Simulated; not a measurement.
Computed with DFT PBE, scalar-relativistic, plane waves, PAW. Settings: cutoff 420 eV, Γ-centred meshes spaced at most about 0.3 Å⁻¹, and about 0.25 Å⁻¹ or finer for metals (2π included), Gaussian smearing. No spin polarisation.

These are static total energies at zero pressure.

Two forms of La2TaO5 were relaxed alike.

A.

```
CELL_PARAMETERS angstrom
-4.52345 4.52345 3.09638
4.52345 -4.52345 3.09638
4.52345 4.52345 -3.09638
ATOMIC_POSITIONS crystal
La 0.61214 0.17396 0.78610
La 0.38786 0.82604 0.21390
La 0.82604 0.61214 0.43818
La 0.17396 0.38786 0.56182
Ta 0.77397 0.77397 0.00000
Ta 0.22603 0.22603 0.00000
O 0.63458 0.53743 0.71558
O 0.82185 0.91900 0.28442
O 0.91900 0.63458 0.09715
O 0.53743 0.82185 0.90285
O 0.17815 0.08100 0.71558
O 0.36542 0.46257 0.28442
O 0.46257 0.17815 0.09715
O 0.08100 0.36542 0.90285
O 0.75000 0.25000 0.50000
O 0.25000 0.75000 0.50000
```

B.

```
CELL_PARAMETERS angstrom
-1.95433 1.95433 7.84151
1.95433 -1.95433 7.84151
1.95433 1.95433 -7.84151
ATOMIC_POSITIONS crystal
La 0.34002 0.34002 0.00000
La 0.65998 0.65998 0.00000
Ta 0.00000 0.00000 0.00000
O 0.50231 0.00231 0.50000
O 0.99769 0.49769 0.50000
O 0.87270 0.87270 0.00000
O 0.12730 0.12730 0.00000
O 0.25000 0.75000 0.50000
```

Task: Which form is favoured at zero pressure, and by what margin per atom?

Result: A is lower, by 212 meV/atom. A has space group I4/m (No. 87), 15.8 Å³/atom and a gap of 1.92 eV on its mesh; B has space group I-4m2 (No. 119), 15.0 Å³/atom and no gap. Counting O atoms around La and Ta (those within 1.25 times the shortest such distance or 1.15 times the sum of covalent radii, 1.27 where that leaves under three; a plus sign parts nearer from farther groups), A has La 8, Ta 4 and B has La 2+4, Ta 6. The lower one is the more open, so pressure narrows the difference. In A, La is surrounded by 8 O at 2.43–2.64 Å, 2 Ta at 3.55 Å, 1 La at 3.74 Å, 6 La at 4.07–4.21 Å and 2 Ta at 4.09 Å; Ta is surrounded by 4 O at 1.94 Å, 1 Ta at 2.80 Å, 1 Ta at 3.39 Å, 4 La at 3.55 Å, 8 O at 3.63–3.66 Å and 4 La at 4.09 Å; around O on a site of symmetry 1 lie 1 Ta at 1.94 Å, 3 La at 2.56–2.64 Å and 5 O at 2.72–3.04 Å; 1 more site not described. In B, La has 2 O at 2.41 Å, 4 O at 2.81 Å, 5 O at 3.15–3.34 Å and 4 Ta at 3.73 Å; Ta has 6 O at 1.95–2.00 Å and 8 La at 3.73 Å; O on a site of symmetry 2mm is surrounded by 2 Ta at 1.95 Å; 2 more sites not described. Both come from invented guesses.

Spin–orbit coupling, which can matter for Ta, is left out. Kohn–Sham gaps at this level usually fall short of measured ones. In I-4m2 an odd number of electrons in the primitive cell allows no gap without spin; a larger cell or a magnetic state could open one. A magnetic state wasn't ruled out in cells without spin, among them I-4m2. Cells relaxed within their symmetry can be saddle points.
